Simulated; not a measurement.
## PtS: frozen-core PAW against all-electron methods

```
Pt S
1.0
     0.00000    2.52436    2.52436
     2.52436    0.00000    2.52436
     2.52436    2.52436    0.00000
Pt S
1 1
Direct
  0.00000 0.00000 0.00000
  0.50000 0.50000 0.50000
```

Atoms are numbered in the order listed.

The cell was built from the rocksalt type and relaxed in the same program, and has space group Fm-3m; it needn't be a known or the stable phase.

Spin–orbit coupling is left out, though it moves levels of the heavy atoms by tenths of an eV or more.

All numbers are computed: DFT, PBE, PAW with the program's default frozen-core files, scalar-relativistic; DFT, PBE, all-electron PAW with datasets made for the crystal, scalar-relativistic; DFT, PBE, all-electron LAPW, scalar-relativistic.

For PAW: a Γ-centred 13×13×13 k mesh, Fermi–Dirac smearing of 0.05 eV, cutoff 420 eV, no spin polarisation. The crystal-made all-electron datasets (AE datasets) take a cutoff of 280 eV at this cell. LAPW targets a basis error of 0.5 meV/atom. The runs share mesh, smearing and spin set-up. Plane-wave (PAW) pressures include the program's estimate of the Pulay term.

Stress and pressure are positive in compression.

Levels count from the Fermi level.

| quantity | PAW | AE datasets | LAPW |
| --- | --- | --- | --- |
| pressure (GPa) | 0.01 | 0.03 | 0.03 |
| highest filled level at L (eV) | -1.552 | -1.552 | -1.552 |
| lowest empty level at L (eV) | 2.922 | 2.923 | 2.923 |
| highest filled level at X (eV) | -1.013 | -1.013 | -1.013 |
| lowest empty level at X (eV) | 0.559 | 0.558 | 0.558 |
| highest filled level at U (eV) | -0.132 | -0.132 | -0.132 |
| lowest empty level at U (eV) | 3.137 | 3.137 | 3.137 |

Cost: 3 timed runs behind this (inputs of 2 atoms) took 14 to 40 s of wall time each, on one thread (processor not recorded). The program was a development build.
